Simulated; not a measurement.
Two free-standing sheets computed with a PAW code: BaF2 (2H monolayer, relaxed with r2SCAN, a = 3.943 Å); TlS (GaSe-type monolayer, relaxed with r2SCAN, a = 4.001 Å). Levels count from the vacuum; they are Kohn-Sham or hybrid levels of free sheets, without interface dipoles, strain from stacking or quasiparticle shifts. Computed values alone, no measurements; non-magnetic cells, some hypothetical.

| level | BaF2 valence top (eV) | BaF2 conduction bottom (eV) | TlS valence top (eV) | TlS conduction bottom (eV) |
| --- | --- | --- | --- | --- |
| PBE | -8.33 | -2.56 | -6.34 | -5.53 |
| r2SCAN | -8.76 | -2.35 | -6.61 | -5.58 |
| HSE06 | -9.86 | -2.18 | -6.89 | -5.47 |
| HSE06+SOC | -9.85 | -2.18 | -6.87 | -5.43 |
| PBE0 | -10.27 | -1.82 | -7.24 | -5.19 |

(1) Work out the band offsets of the pair with HSE06+SOC.

(2) Which type of alignment is that, and where do carriers collect?

(3) What is the lattice mismatch?

(4) Do the edges of BaF2 straddle the water redox levels at pH 0, −4.44 and −5.67 eV?

Answers

(1) Valence offset: -6.87 − (-9.85) = 2.98 eV, with TlS on top. Conduction offset: |-2.18 − (-5.43)| = 3.25 eV, with TlS lower.

(2) Type I: both edges of TlS lie inside the gap of BaF2, so electrons and holes collect in TlS. All levels in the table give this type.

(3) (4.001 − 3.943)/3.943 = +1.5 %, small enough for a commensurate stack with little strain.

(4) The conduction bottom, -2.18 eV, lies 2.26 eV above H⁺/H₂, and the valence top, -9.85 eV, 4.18 eV below O₂/H₂O: yes, before overpotentials and solvation.

Only the levels marked +SOC include spin-orbit coupling.

Where an edge lies off the special points, it is a point of the mesh or the k point where a search put PBE's edge or least direct gap, reused for the other functionals, whose own edges may lie a little apart; PBE's own value is read along its path and can be a few hundredths of an eV high.

The meshes of the hybrids are coarse, so their gaps aren't converged to the digits shown.

For some runs the program warns that the potential is rough where the density is thin, which bears on empty states near the vacuum.

Cost: 7 of the runs behind this (inputs of 3 atoms) needed 8.4 to 56 s of wall time each (median 28 s), on 2 threads of AMD EPYC 7R13 (Zen 3), plus one NVIDIA H100 GPU for 5 of the runs. Among them: PBE band structure, 8.4 s on 2 threads; r2SCAN single point, 15 s on 2 threads; r2SCAN relaxation, 19 s on one NVIDIA H100 GPU, with 2 threads; PBE0 single point, 28 s on one NVIDIA H100 GPU, with 2 threads; PBE relaxation, 28 s on one NVIDIA H100 GPU, with 2 threads; HSE06 single point, 38 s on one NVIDIA H100 GPU, with 2 threads. This isn't a like-for-like benchmark. The hosts were shared with other jobs. The program was a development build.
